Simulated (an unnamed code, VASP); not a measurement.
# CsH in VASP and in the unnamed code

```
Cs H
1.0
     0.00000    3.18927    3.18927
     3.18927    0.00000    3.18927
     3.18927    3.18927    0.00000
Cs H
1 1
Direct
  0.00000 0.00000 0.00000
  0.50000 0.50000 0.50000
```

The cell was built by a generator and needn't be a form met in nature.

Alike in both runs: task single point; functional PBE; k mesh 6 × 6 × 6; no spin polarisation.

|  | VASP | unnamed code |
| --- | --- | --- |
| version | VASP 6.6.1 | unnamed code |
| potentials or method | VASP PAW PBE potentials, release 64 (Cs_sv, H) | plane waves, PAW |
| plane-wave cutoff (eV) | 520 | 420 |
| occupations | gaussian, width 0.01 eV | fixed |
| valence electrons in the cell | 10 | 10 |

|  | VASP | unnamed code | unnamed code less VASP |
| --- | --- | --- | --- |
| gap on the k mesh at the Fermi level (eV) | 2.31 | 2.33 | +0.017 |
| pressure (GPa) | 0.3 | 0.3 | -0.02 |

Caveats: spin-orbit coupling is left out, which moves the levels of the heavy elements. Expect the measured gap to be larger: semilocal functionals such as PBE lack the derivative discontinuity. A k mesh can miss the band edges.

How long it took:

|  | VASP | unnamed code |
| --- | --- | --- |
| wall time | not given | 0.36 s |
| run on | 1 core | 4 threads |
| processor | Intel Xeon Platinum 8375C (Ice Lake) | not recorded |
| launch command | `mpirun -np 1 vasp_std > vasp.out` | `dft run input.yaml --threads 4 --pin off --max-ram 3686MiB --backend cpu --events-out ev --progress --plain --runs-dir out` |

Each time is that of a single run on a shared host, so it is rough. A run may also have computed things that aren't shown. The unnamed code was a development build.
